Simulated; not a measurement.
Method: DFT PBE, scalar-relativistic, plane waves, PAW. All cells share a 420 eV cutoff and Γ-centred k meshes spaced at most about 0.3 Å⁻¹ (about 0.25 or finer for metals, 2π included). No spin polarisation.

Temperature and zero-point effects are left out.

Two forms of YMgF3 were relaxed alike.

1.

```yaml
crystal:
  lattice:
    - [7.07133, 0.00000, 0.00000]
    - [0.00000, 7.07133, 0.00000]
    - [0.00000, 0.00000, 3.75336]
  atoms:
    - { symbol: Y, position: [0.00000, 0.50000, 0.50000] }
    - { symbol: Y, position: [0.50000, 0.00000, 0.50000] }
    - { symbol: Mg, position: [0.50000, 0.50000, 0.00000] }
    - { symbol: Mg, position: [0.00000, 0.00000, 0.00000] }
    - { symbol: F, position: [0.87276, 0.37276, 0.00000] }
    - { symbol: F, position: [0.62724, 0.87276, 0.00000] }
    - { symbol: F, position: [0.50000, 0.50000, 0.50000] }
    - { symbol: F, position: [0.12724, 0.62724, 0.00000] }
    - { symbol: F, position: [0.37276, 0.12724, 0.00000] }
    - { symbol: F, position: [0.00000, 0.00000, 0.50000] }
```

2.

```yaml
crystal:
  lattice:
    - [4.20635, 0.00000, 0.00000]
    - [0.00000, 3.72509, 0.00000]
    - [-2.12414, 0.00000, 5.86317]
  atoms:
    - { symbol: Y, position: [0.85957, 0.00000, 0.04422] }
    - { symbol: Mg, position: [0.09521, 0.50000, 0.61897] }
    - { symbol: F, position: [0.41235, 0.00000, 0.15502] }
    - { symbol: F, position: [0.00658, 0.50000, 0.27563] }
    - { symbol: F, position: [0.59089, 0.50000, 0.85446] }
```

**Question.** Which is lower in energy, and by how much?

**Answer.** Cell 2 is lower, by 0.34 eV/atom. Cell 1 has space group P4/mbm (No. 127), 18.8 Å³/atom and no gap on its mesh; cell 2 has space group Pm (No. 6), 18.4 Å³/atom and no gap. Counting F atoms around Mg and Y (those within 1.25 times the shortest such distance or 1.15 times the sum of covalent radii, 1.27 where that leaves under three), cell 1 has Y 4, Mg 2 and cell 2 has Y 6, Mg 2. In cell 1, Y is surrounded by 4 F at 2.27 Å; Mg has 2 F at 1.88 Å and 4 F at 2.79 Å; F on a site of symmetry m2m is surrounded by 2 Y at 2.27 Å, 1 F at 2.54 Å and 2 Mg at 2.79 Å; 1 more site not described. In cell 2, around Y lie 6 F at 2.19–2.31 Å; Mg has 2 F at 2.04–2.10 Å; around F on its first site lie 2 Y at 2.19–2.21 Å; 2 more sites not described. Both come from invented guesses. Shaken at random and relaxed again, cell 2 came back.

Cells without such a test can be saddle points.
